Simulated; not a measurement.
Computed with DFT PBE, scalar-relativistic, plane waves, PAW, and for the lanthanide a 4f-in-core norm-conserving potential. All cells share a 690 eV cutoff and Γ-centred k meshes spaced about 0.3 Å⁻¹ or finer (0.25 for metals, 2π included). No spin polarisation.

Relaxed structures of Ba2Ho3Te, with energies over the first row. Coordination counts Ba or Ho atoms around Te (for each partner element, those within 1.25 times its shortest distance or 1.15 times the sum of covalent radii, where it is the nearest in units of that sum or under 1.3; a plus sign parts groups by distance over the sum of covalent radii).

```tsv
#	form	sites	V (Å³/atom)	coordination	ΔE (meV/atom)
1	P-3m1	Ba 2d; Ho 2d, 1b; Te 1a	43.4	Te 6	0
2	R-3m	Ba 6c; Ho 9d; Te 3a	37.4	Te 6+6	23
3	P4mm	Ba 1b, 1b; Ho 2c, 1a; Te 1a	37.2	Te 8	23
4	Pmm2	Ba 1a, 1b; Ho 1d, 1d, 1c; Te 1c	37.6	Te 9	115
5	P6mm	Ba 2b; Ho 2b, 1a; Te 1a	36.2	Te 8	156
```

A further structure, relaxed alike:

```
CELL_PARAMETERS angstrom
3.96723 0.00000 0.00000
-1.98362 3.43573 0.00000
0.00000 0.00000 16.92387
ATOMIC_POSITIONS crystal
Ba 0.33333 0.66667 0.81261
Ba 0.66667 0.33333 0.18740
Ho 0.33333 0.66667 0.38232
Ho 0.66667 0.33333 0.61768
Ho 0.00000 0.00000 0.00000
Te 0.00000 0.00000 0.50000
```

Problem. Place it among the others.

Solution. It falls between rows 3 and 4, 56 meV/atom above row 1, with space group P-3m1 (No. 164) and 38.4 Å³/atom. Counting Ba or Ho atoms around Te, this cell and row 1 both have Te 6. Around Ba lie 6 Ho at 3.91–4.02 Å and 6 Ba at 3.97 Å; around Ho on a site of symmetry 3m lie 3 Te at 3.04 Å, 6 Ho at 3.97 Å and 3 Ba at 4.02 Å; Ho on a site of symmetry -3m has 6 Ba at 3.91 Å and 6 Ho at 3.97 Å; around Te lie 6 Ho at 3.04 Å.

The k mesh leaves some 4 meV/atom of noise in the energy of each metallic cell. Spin–orbit coupling, which can matter for Te, is left out. Row 1 has imaginary phonons (to 29i cm⁻¹ on its k mesh, which matters in a metal), so it may be a saddle point. Other cells relaxed within their symmetry can be saddle points.

The lanthanide is trivalent by construction, without f bands, f moments or other valences.

Wall-clock times, where recorded: PBE cell relaxation (6 runs, 6 atoms), 3.6 to 7.9 min each on one thread; PBE phonon run, 12 min on 3 threads. They ran on Arm Neoverse V2. Launch command of the longest: `dft run input.yaml --threads 3 --pin off --max-ram 8448MiB --backend cpu --events-out ev --progress --plain --runs-dir out`. The times give a sense of scale, and aren't a controlled comparison. The hosts were shared with other jobs. The program was a development build.
